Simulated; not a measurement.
A WTe2 bilayer, stacking AA at its r2SCAN+rVV10 geometry, run in a plane-wave code at 2 levels of theory. No spin polarisation and no zero-point or thermal motion; the cell was built from a prototype and may be hypothetical.

The LDA input:
```yaml
crystal:
  lattice:
    - [3.5363344444, 0.0, 0.0]
    - [-1.7681672222, 3.0625554652, 0.0]
    - [0.0, 0.0, 45.8634115184]
  atoms:
    - { symbol: W, position: [0.3333333333, 0.6666666667, 0.2196246323] }
    - { symbol: Te, position: [0.6666666667, 0.3333333333, 0.258885407] }
    - { symbol: Te, position: [0.6666666667, 0.3333333333, 0.1804064994] }
    - { symbol: W, position: [0.3333333333, 0.6666666667, 0.3908838117] }
    - { symbol: Te, position: [0.6666666667, 0.3333333333, 0.4301019446] }
    - { symbol: Te, position: [0.6666666667, 0.3333333333, 0.3516230369] }
  periodic: [true, true, false]
kpoints:
  mp_grid: { grid: [12, 12, 1] }
  band_path:
    path: [[0.0, 0.0, 0.0], [0.5, 0.0, 0.0], [0.3333333333, 0.3333333333, 0.0]]
    npoints: 1
hamiltonian:
  xc: lda
scf:
  occupations: { method: fixed }
  n_extra_bands: 5
output:
  forces: true
  stress: true
  eigenvalues: true
```

Main results, then, where recorded, the levels near the gap in eV from the Fermi energy (columns number the bands from 0), one row a point of the path (Γ, M, K):
```
Crystal: 6 atoms, lattice volume = 496.711 Å³
Symmetry: 12 space group operations
Space group: P-6m2 (ITA 187)
```
```
Basis set: ecut = 420 eV, 9651 PW (Γ)
k-points: 19 of 144 (time reversal used)
SCF 1 converged in 9 iterations: F = -47568.734023 eV  dr2 = 2.74e-8
Free energy (F): -47568.734023 eV
Fermi energy:    -4.963772 eV
--- Forces (eV/Å), atoms counted from 1 ---
  atom   1  W       0.00000      0.00000      0.00502
  atom   2  Te      0.00000      0.00000    -0.33808
  atom   3  Te      0.00000      0.00000      0.34657
  atom   4  W       0.00000      0.00000    -0.00502
  atom   5  Te      0.00000      0.00000    -0.34657
  atom   6  Te      0.00000      0.00000      0.33808
--- 2D stress c σ (N/m, compression-positive) ---
       -5.492954       0.000000       0.000000
        0.000000      -5.492954       0.000000
        0.000000       0.000000       0.000000
  P = ½ c Tr σ = -5.4930 N/m
```
```tsv
band_42	band_43	band_44	band_45	band_46	band_47	band_48
-0.925	-0.925	-0.642	-0.313	3.079	3.079	3.117
-1.014	-0.876	-0.532	-0.503	1.723	1.728	1.983
-2.007	-1.722	-0.046	0.000	1.053	1.053	1.960
```

The LDA gap is direct at K: 1.05 eV.

r2SCAN. Against the first input these blocks differ (the band path and keys that only write files left aside):
```yaml
hamiltonian:
  xc: r2scan
```

```
Basis set: ecut = 500 eV, 12683 PW (Γ)
k-points: 19 of 144 (time reversal used)
SCF 1 converged in 9 iterations: F = -48774.282054 eV  dr2 = 2.19e-8
Free energy (F): -48774.282054 eV
Fermi energy:    -4.813505 eV
--- Forces (eV/Å), atoms counted from 1 ---
  atom   1  W       0.00000      0.00000    -0.00297
  atom   2  Te      0.00000      0.00000    -0.01469
  atom   3  Te      0.00000      0.00000    -0.04776
  atom   4  W       0.00000      0.00000      0.00297
  atom   5  Te      0.00000      0.00000      0.04776
  atom   6  Te      0.00000      0.00000      0.01469
--- 2D stress c σ (N/m, compression-positive) ---
        1.704750       0.000000       0.000000
        0.000000       1.704750       0.000000
        0.000000       0.000000       0.000000
  P = ½ c Tr σ = 1.7048 N/m
```
```tsv
band_42	band_43	band_44	band_45	band_46	band_47	band_48
-1.039	-1.039	-0.688	-0.359	3.196	3.196	3.236
-1.134	-1.000	-0.688	-0.658	1.840	1.845	2.132
-2.219	-1.920	-0.045	0.000	1.165	1.166	2.100
```

The r2SCAN gap is direct at K: 1.17 eV. The mean in-plane stress at these positions is +1.70 N/m, compression counted positive.

Totals of different functionals can't be compared.

No spin-orbit coupling is included; it can move band edges with weight on the heavy atoms by tenths of an eV.

Timing: 5 timed runs behind this (inputs of 6 atoms) needed 18 s to 4 min of wall time each (median 33 s), on 4 threads of Intel Xeon Platinum 8259CL (Skylake/Cascade Lake). Among them: LDA single point, 18 s; r2SCAN single point, 33 s; r2SCAN+rVV10 relaxation, 4 min. Launch command: `dft run input.yaml --threads 4 --pin off --max-ram 5529MiB --backend cpu --events-out ev --progress --plain --runs-dir out`. Each time covers all that its run computed. The hosts were shared, and the program was a development build.
